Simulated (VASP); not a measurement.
The system is HgSe.

```
CELL_PARAMETERS angstrom
0.00000 2.86932 2.86932
2.86932 0.00000 2.86932
2.86932 2.86932 0.00000
ATOMIC_POSITIONS crystal
Hg 0.00000 0.00000 0.00000
Se 0.50000 0.50000 0.50000
```

The cell was built by a generator and needn't be a form met in nature.

Base run:

* Program: VASP 6.6.1
* Functional: PBE
* Potentials or basis: VASP PAW PBE potentials, release 64 (Hg, Se)
* Cutoff: 520 eV
* k mesh: 6 × 6 × 6
* Occupations: fermi-dirac, width 0.02 eV
* Spin: no spin polarisation

Its results: band gap on the k mesh none (metal or under the smearing width); pressure 1.8 GPa.

Question: The run is repeated on the same cell with these changes: functional from PBE to HSE06; k mesh from 6 × 6 × 6 to 4 × 4 × 4. What comes out?

Answer: Band gap on the k mesh none (metal or under the smearing width); pressure 0.6 GPa.

Several settings changed at once, so the effect can't be laid on one alone.

Caveats: some runs use coarse meshes; the PAW data sets were made with another functional, which shifts forces and pressure a little (some runs).

Wall-clock times with 2 atoms in the input: PBE single point, 6.8 s; HSE06 single point, 3.8 min. They ran on one MPI rank of Intel Xeon 6975P-C (Granite Rapids). Launch command: `mpirun -np 1 vasp_std > vasp.out`. This isn't a like-for-like benchmark. The hosts were shared with other jobs, which can slow a run.
